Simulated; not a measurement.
Input

```yaml
crystal:
  lattice:
    - [-1.5434491523, 1.5434491523, 1.5434491523]
    - [1.5434491523, -1.5434491523, 1.5434491523]
    - [1.5434491523, 1.5434491523, -1.5434491523]
  atoms:
    - { symbol: Rh, position: [0.0, 0.0, 0.0] }
hamiltonian:
  xc: revpbe
  pseudopotentials:
    kind: paw
    paw:
      Rh: "pseudopotentials/Rh.paw"
basis:
  ecutwfc: 420
  fft_grid_basis: typed
kpoints:
  mp_grid: { grid: [23, 23, 23], shift: [0, 0, 0] }
magnetization:
  spin_polarized: false
scf:
  occupations: { method: fermi_dirac, width: 0.1 }
```

Terminal output

```
Engine: dft, aarch64-unknown-linux-gnu
Pseudopotentials: kind: paw
Pseudopotential: Rh, paw, valence charge 17, recommended cutoff 420 eV (normal) 
Functional definition: revPBE
  parameter kappa = 1.245
  parameter beta = 0.06672455060314922
  exchange = pbe_x(kappa = kappa, mu = beta*pi^2/3)
  correlation = pbe_c(beta = beta)
Crystal: 1 atoms, lattice volume = 14.707 Å³
Basis set: ecut = 420 eV, 321 PW (Γ)
Bands: 13, of which v1, the nominal top of the filled ones, is band 9 counted from 1 (8 counted from 0)
Symmetry: 48 space group operations
Space group: Im-3m (ITA 229), of the structure as read, at distance tolerance 2.5e-5 Å
k-points: 364 of 12167
Non-local potential: Rh, projectors of the file, l = 0: 3, l = 1: 2, l = 2: 2, l = 3: 1
PAW form: soft (Blöchl's): semilocal exchange-correlation on the pseudo side does not see the compensation charge
PAW frozen core: Rh, regenerated for the run's functional, and the local potential with it (the file was generated under x = pbe(κ = 0.804, μ = 0.2195149727645171), c = pbe(β = 0.06672455060314922))
PAW one-centre angular grid: Rh, 590 points (default); XC on 64 Gauss nodes
Initial density: superposition of atomic densities (neutral atoms: chi_scale 0, normalization atom), corrected by the library's trained network
Initial wavefunctions: pseudopotential atomic-orbital guess
Functional: x = revpbe(κ = 1.245, μ = 0.2195149727645171), c = pbe(β = 0.06672455060314922)
SCF iter   1: F=—  HF=-6407.912667 eV  |F-HF|=—  |Δ(HF+E_count)|=         —  Δρ=5.73e-3  dr2=2.18e-3  ethr=1.77e-3  ⟨swp⟩=4.9  Hψ=25955  notcnv=0
SCF iter   2: F=—  HF=-6407.912442 eV  |F-HF|=—  |Δ(HF+E_count)|=   2.25e-4  Δρ=2.89e-3  dr2=3.91e-4  ethr=1.28e-5  ⟨swp⟩=2.4  Hψ=9914  notcnv=0
SCF iter   3: F=—  HF=-6407.912385 eV  |F-HF|=—  |Δ(HF+E_count)|=   5.71e-5  Δρ=1.49e-3  dr2=5.27e-5  ethr=2.30e-6  ⟨swp⟩=2.5  Hψ=7236  notcnv=0
SCF iter   4: F=—  HF=-6407.912404 eV  |F-HF|=—  |Δ(HF+E_count)|=   1.95e-5  Δρ=1.70e-4  dr2=9.09e-7  ethr=3.10e-7  ⟨swp⟩=2.4  Hψ=7109  notcnv=0
iter 5 did not close the SCF: its close was put off for the readings that it lacked (scf_convergence_deferred on its scf_iter line)
SCF iter   5: F=-6407.912406 eV  HF=-6407.912406 eV  |F-HF|=1.32e-8  |Δ(HF+E_count)|=   1.21e-6  Δρ=1.62e-5  dr2=8.01e-9  ethr=5.35e-9  ⟨swp⟩=2.0  Hψ=7284  notcnv=0
SCF iter   6: F=-6407.912406 eV  HF=-6407.912406 eV  |F-HF|=8.82e-11  |Δ(HF+E_count)|=   1.52e-8  Δρ=1.78e-6  dr2=1.99e-10  ethr=4.71e-11  ⟨swp⟩=1.0  Hψ=13476  notcnv=0
SCF 1 converged in 6 iterations: F = -6407.912406 eV  dr2 = 1.99e-10
SCF converged after 6 iterations
Free energy (F): -6407.912406 eV
Harris-Foulkes:  -6407.912406 eV  (|F-HF|=8.82e-11)
Internal energy: -6407.836498 eV  (E = F + TS)
E sigma→0 (E₀):  -6407.874452 eV
Entropy (-TS):   -0.075907 eV (-75.907 meV/atom)
Fermi energy:    20.447663 eV
--- Per-component energies (eV) ---
  E_band       = -109.522649
  E_kinetic    = 572.510140
  E_local      = -1648.609649  (includes V_loc(G=0)·N_el)
  E_nonlocal   = 355.221629
  E_hartree    = 580.125307
  E_xc         = -221.343836
  E_vxc        = -277.536945  (∫ρ·V_xc dr)
  E_paw        = -3592.611356  (= ΣΔE_a)
  E_vpaw       = -271.359698  (= ΣTr[D̂ρ^β])
  E_aug_tail   = 0.000874  (compensation charges beyond the density's cutoff)
  E_ewald      = -2453.054744
  E_core_change = -0.074863  (= ΣΔE_core)
  E_smearing   = -0.075907  (= −TS)
  E_closure    = 0.000000  (closes the sum)
  Σ components = -6407.912406   (vs F -6407.912406, Δ=0.00e0)
```

Launched by

```sh
dft run input.yaml --threads 2 --pin off --max-ram 5120MiB --backend cpu --events-out ev --progress --plain --runs-dir out
```

On 2 threads of Arm Neoverse V2 (shared host) this took about 1.7 s of wall time and 3.1 s of CPU time.
